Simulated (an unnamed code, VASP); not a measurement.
I in VASP and in the unnamed code

File INCAR:

```
PREC     = Accurate       # precision mode
ENCUT    = 600            # plane-wave cutoff, eV
EDIFF    = 1E-6           # SCF threshold, eV
ISMEAR   = 0              # smearing method
SIGMA    = 0.1            # smearing width, eV
LREAL    = F              # projectors in reciprocal space
LASPH    = T              # aspherical terms in the spheres
NELM     = 100            # most SCF steps
ALGO     = Normal         # electronic algorithm
ISIF     = 3              # what is computed and relaxed
LWAVE    = F              # write WAVECAR
LCHARG   = F              # write CHGCAR
GGA      = PS             # functional
IBRION   = 2              # ionic algorithm
NSW      = 90             # ionic steps
EDIFFG   = -0.04          # ionic threshold
```

KPOINTS

```
Automatic mesh
0
Gamma
  6 6 6
```

File POSCAR:

```
I
1.0
    3.8321885750      0.0000000000      0.0000000000
   -1.9160942875      3.3187726580      0.0000000000
    0.0000000000      0.0000000000      3.5807011997
I
1
Direct
    0.0000000000      0.0000000000      0.0000000000
```

Input for the unnamed code:

```yaml
crystal:
  lattice:
    - [3.832188575, 0.0, 0.0]
    - [-1.9160942875, 3.318772658, 0.0]
    - [0.0, 0.0, 3.5807011997]
  atoms:
    - { symbol: I, position: [0.0, 0.0, 0.0] }
basis:
  ecutwfc: 420
kpoints:
  mp_grid: { grid: [6, 6, 6] }
hamiltonian:
  xc: pbesol
scf:
  occupations: { method: gaussian, width: 0.1 }
  lower_state_search: "off"
output:
  forces: true
  stress: true
  eigenvalues: true
relax:
  adjacent_minimum: "off"
  f_tol: 0.04
  max_steps: 70
  cell: { stress_tol: 0.4 }
```

Alike in both runs: task relaxation of cell and atoms; functional PBEsol; k mesh 6 × 6 × 6; occupations gaussian, width 0.1 eV; no spin polarisation.

|  | VASP | unnamed code |
| --- | --- | --- |
| version | VASP 6.6.1 | unnamed code |
| potentials or method | VASP PAW PBE potentials, release 64 (I) | scalar-relativistic, plane waves, PAW |
| plane-wave cutoff (eV) | 600 | 420 |
| valence electrons in the cell | 7 | 17 |

The unnamed code gave:

| Item | Value |
| --- | --- |
| gap on the k mesh at the Fermi level, each at its own relaxed structure (eV) | none |
| relaxed volume (Å³/atom) | 35.44 |
| relaxed cell length with the largest relative difference (Å) | 3.520 |
| energy change over the relaxation (meV/atom) | -171 |

Question: Estimate VASP's values.

Answer: gap on the k mesh at the Fermi level, each at its own relaxed structure (eV): none; relaxed volume (Å³/atom): 35.34; relaxed cell length with the largest relative difference (Å): 3.515; energy change over the relaxation (meV/atom): -171.

A gap of «none» marks a metal or a gap that the smearing closes. The two sets of potentials don't hold the same shells in valence.

Caveats: the volume moved by over 15 % (VASP); the PAW data sets were made with another functional, which shifts forces and pressure a little (VASP); an odd number of electrons without spin polarisation forces a metal; a magnetic or distorted state may lie lower. Spin-orbit coupling is left out, which matters for the levels of I.
